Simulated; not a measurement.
AgF in the zincblende structure, relaxed with r2SCAN: it is cubic, F-43m (No. 216); a = 5.348 Å in the conventional setting, 19.12 Å³ an atom. Ag is surrounded by 4 F at 2.32 Å; F is surrounded by 4 Ag at 2.32 Å. The cell was then strained (x, y and z are the cube axes), with the atoms relaxed again; stress is positive in compression. Simulation only: spin-unpolarised, and no claim that this is the phase found in nature.

- Uniaxial +1.65 % along z, other directions held: r2SCAN's stress changes by -0.74 GPa along the strain and -0.82 GPa across it.
- Isotropic +1.44 % on every length: the pressure changes by -1.92 GPa, and the HSE06 gap (Γ) goes from 1.889 to 2.025 eV.

(1) Estimate C₁₁, C₁₂ and the bulk modulus from the uniaxial step.

(2) What bulk modulus does the isotropic step give?

(3) Give the volume deformation potential of that gap and its pressure coefficient.

## Answers

(1) With compression positive, C₁₁ ≈ −Δσ∥/ε = (+0.74)/(+0.0165) = 45 GPa and C₁₂ ≈ (+0.82)/(+0.0165) = 50 GPa; B = (C₁₁ + 2C₁₂)/3 = 48 GPa. A one-sided step carries third-order terms: it reads low by some per cent.

(2) Δ ln V = 3 ln(1.0144) = +0.0429, so B ≈ −ΔP/Δ ln V = 45 GPa, against 48 GPa from C₁₁ and C₁₂; one-sided steps of finite size carry third-order terms.

(3) a_V = ΔE_g/Δ ln V = (+0.136)/(+0.0429) = +3.17 eV; dE_g/dP = −a_V/B = -71 meV/GPa, with HSE06's gap and r2SCAN's modulus.

Spin-orbit coupling is left out.

The meshes of the hybrids are coarse, so their gaps aren't converged to the digits shown.

Wall-clock times with 2 atoms in the input: r2SCAN single point (3 runs), 1.9 to 2.9 s each; HSE06 single point (2 runs), 20 to 31 s each. They ran on 4 threads of Arm Neoverse V2 or Intel Xeon Platinum 8259CL (Skylake/Cascade Lake), where recorded. The times give a sense of scale, and aren't a controlled comparison. Some hosts were shared with other jobs. The program was a development build.
